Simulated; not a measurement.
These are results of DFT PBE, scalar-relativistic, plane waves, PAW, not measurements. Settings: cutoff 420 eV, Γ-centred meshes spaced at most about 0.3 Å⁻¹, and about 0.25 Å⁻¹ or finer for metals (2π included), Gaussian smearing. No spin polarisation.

Each guess is relaxed in cell and atoms at zero pressure, on a coarse mesh first where it starts far from rest and then on a converged one. The steps can't lower the symmetry of the start, but it can rise. Energies are static (0 K, no zero-point motion).

Two unrelaxed guesses for Ca2Ta3O:

A.

```
CELL_PARAMETERS angstrom
4.38192 0.00000 0.00000
-2.19096 3.79485 0.00000
0.00000 0.00000 7.99641
ATOMIC_POSITIONS crystal
Ca 0.00000 0.00000 0.21905
Ca 0.00000 0.00000 0.78095
Ta 0.50000 0.00000 0.50000
Ta 0.00000 0.50000 0.50000
Ta 0.50000 0.50000 0.50000
O 0.00000 0.00000 0.50000
```

B.

```
CELL_PARAMETERS angstrom
3.52700 0.00000 0.00000
0.00000 3.52700 0.00000
0.00000 0.00000 8.59774
ATOMIC_POSITIONS crystal
Ca 0.00000 0.00000 0.00948
Ca 0.50000 0.50000 0.49382
Ta 0.00000 0.00000 0.67095
Ta 0.00000 0.00000 0.32576
Ta 0.50000 0.50000 0.83418
O 0.50000 0.50000 0.16581
```

Question: Which guess leads to the lower structure, and by how much?

Answer: B ends lower, by 0.45 eV/atom. A: P6/mmm at 22.2 Å³/atom → P6/mmm at 36.7 Å³/atom; B: P4mm at 17.8 Å³/atom → P4mm at 21.2 Å³/atom. Counting Ca or Ta atoms around O (for each partner element, those within 1.25 times its shortest distance or 1.15 times the sum of covalent radii, where it is the nearest in units of that sum or under 1.3; a plus sign parts groups by distance over the sum of covalent radii), the end of A has O 2+6 and the end of B has O 5. End of A. Conventional cell: a = 5.241 Å, c = 9.256 Å. Ca is surrounded by 1 O at 2.16 Å and 6 Ta at 3.40 Å; around Ta lie 2 O at 2.62 Å, 4 Ta at 2.62 Å and 4 Ca at 3.40 Å; O is surrounded by 2 Ca at 2.16 Å and 6 Ta at 2.62 Å. End of B. Conventional cell: a = 3.218 Å, c = 12.294 Å. Around Ca on its first site lie 4 Ca at 3.22 Å, 4 Ta at 3.28 Å, 1 Ta at 3.50 Å, 1 Ta at 3.76 Å and 4 O at 4.02 Å; Ta on its first site has 4 Ta at 2.67 Å, 4 Ta at 3.22 Å, 4 Ca at 3.46 Å and 1 Ca at 3.76 Å; O is surrounded by 4 Ta at 2.28 Å, 1 Ca at 2.60 Å, 4 O at 3.22 Å and 8 Ca at 4.02–4.14 Å; 3 more sites not described.

Ends held by symmetry can be saddle points. Neither end is the lowest form computed: that has space group P4mm (No. 99) and lies 0.35 eV/atom below the better end. Even the lowest of the cells shown lies +0.05 eV/atom against the elements. Weakly bound directions are ill-defined at this level, which has no dispersion term (P6/mmm), and this can change margins and order among such cells. These runs have no spin–orbit coupling, which can matter for Ta. A magnetic state wasn't ruled out in cells without spin, among them P4mm, P6/mmm. Some structure types and database cells were kept out of the candidates from the start, so a known form may be missing.
